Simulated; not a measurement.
Two states of GdGa2

```xyz
6
Lattice="4.2211 -0.0213 -0.0302 -2.1586 3.6610 4.1817 2.0994 -3.6654 4.1554" Properties=species:S:1:pos:R:3 pbc="T T T"
Gd   -1.9912    3.5585    4.2222
Gd    0.2106   -0.1358    4.2394
Ga    2.2294   -1.3465    2.1781
Ga    2.0506   -1.1620    6.2120
Ga    2.0178    1.2311    2.0507
Ga    1.9941    1.2161    6.2744
```

The numbers come from plane-wave PAW DFT: PBE, with U_eff = 3.56 eV on Gd f (all-electron-ortho-atomic projectors), 420 eV, 5×4×4 (shifted by 0.5, 0.5, 0.5 steps) k points, methfessel-paxton occupations (width 0.0129 eV). Nothing was relaxed.

State A: Gd1 up, Gd2 up (collinear spin). State B: Gd1 up, Gd2 down (collinear spin).

Compare the two self-consistent states.

State A is lower by 2.2 meV an atom at zero smearing. So small a gap isn't resolved on this mesh where a state is a metal.

```
state  free energy (meV/atom)  largest moment in a small sphere (μB)  net moment (μB/cell)  gap on mesh (eV)  pressure (GPa)  largest force (eV/Å)
    A                     0.0                                   7.11                 14.55             metal             3.0                  2.58
    B                     2.2                                   7.10                  0.00             metal             2.9                  2.54
```

Origin: a strained cell with displaced atoms, so it need not be a known compound. Caveats: the k mesh is coarse if the cell is a metal; atoms or cell far from equilibrium.

Time and hardware: of two timed runs behind this (inputs of 6 atoms), the shorter took 1.7 min of wall time and the longer 1.9 min, on one thread (processor not recorded). The program was a development build.
